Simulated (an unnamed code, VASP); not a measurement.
## One calculation of MgTe2, two programs

File INCAR:

```
PREC = Accurate
ENCUT = 520
EDIFF = 1E-7
ISMEAR = -1
SIGMA = 0.05
LREAL = False
LASPH = True
NELM = 80
ALGO = Normal
ISIF = 2
LWAVE = False
LCHARG = False
GGA = PE
NBANDS = 14
```

Contents of KPOINTS:

```
regular mesh
0
Gamma
  6 6 7
```

Contents of POSCAR:

```
MgTe2
1.0
    4.6869400000      0.0000000000      0.0000000000
    0.0000000000      4.6869400000      0.0000000000
    0.0000000000      0.0000000000      4.1728300000
Mg Te
1 2
Direct
    0.5000000000      0.5000000000      0.5000000000
    0.0000000000      0.5000000000      0.0000000000
    0.5000000000      0.0000000000      0.0000000000
```

Contents of input.yaml:

```yaml
crystal:
  lattice:
    - [4.68694, 0.0, 0.0]
    - [0.0, 4.68694, 0.0]
    - [0.0, 0.0, 4.17283]
  atoms:
    - { symbol: Mg, position: [0.5, 0.5, 0.5] }
    - { symbol: Te, position: [0.0, 0.5, 0.0] }
    - { symbol: Te, position: [0.5, 0.0, 0.0] }
hamiltonian:
  xc: pbe
  pseudopotentials: { kind: paw }
kpoints:
  mp_grid: { grid: [6, 6, 7] }
scf:
  occupations: { method: fermi_dirac, width: 0.05 }
output:
  forces: true
  stress: true
  eigenvalues: true
  write_density: true
  write_potential: true
  elf: true
  volumetric_format: npy
```

The cell was built by a generator and needn't be a form met in nature.

Alike in both runs: task single point; functional PBE; k mesh 6 × 6 × 7; occupations fermi-dirac, width 0.05 eV; no spin polarisation.

|  | VASP | unnamed code |
| --- | --- | --- |
| version | VASP 6.6.1 | unnamed code |
| potentials or method | VASP PAW PBE potentials, release 64 (Mg, Te) | unnamed-code PAW |
| plane-wave cutoff (eV) | 520 | 420 |
| valence electrons in the cell | 14 | 42 |

VASP gave:

```
gap on the k mesh at the Fermi level (eV)       : none
pressure (GPa)                                  : 0.0
largest component of the traceless stress (GPa) : 0.06
```

Question: Estimate the unnamed code's values.

Answer: gap on the k mesh at the Fermi level (eV): none; pressure (GPa): 0.0; largest component of the traceless stress (GPa): 0.04.

A gap of «none» marks a metal or a gap that the smearing closes. The functional is the same, so the differences come from potentials, cutoffs and numerics. The two sets of potentials don't hold the same shells in valence.

The runs have no spin-orbit coupling, so splittings on Te are missing.

Time and hardware:

- unnamed code: 3 s of wall time on 2 threads of an Arm Neoverse V2, started by `dft run input.yaml --threads 2 --pin off --max-ram 5632MiB --backend cpu --events-out ev --progress --plain --runs-dir out`.

Each run was timed once on a shared host, so it is rough. A run may also have computed things that aren't shown. The unnamed code was a development build. These times show the scale of the cost.
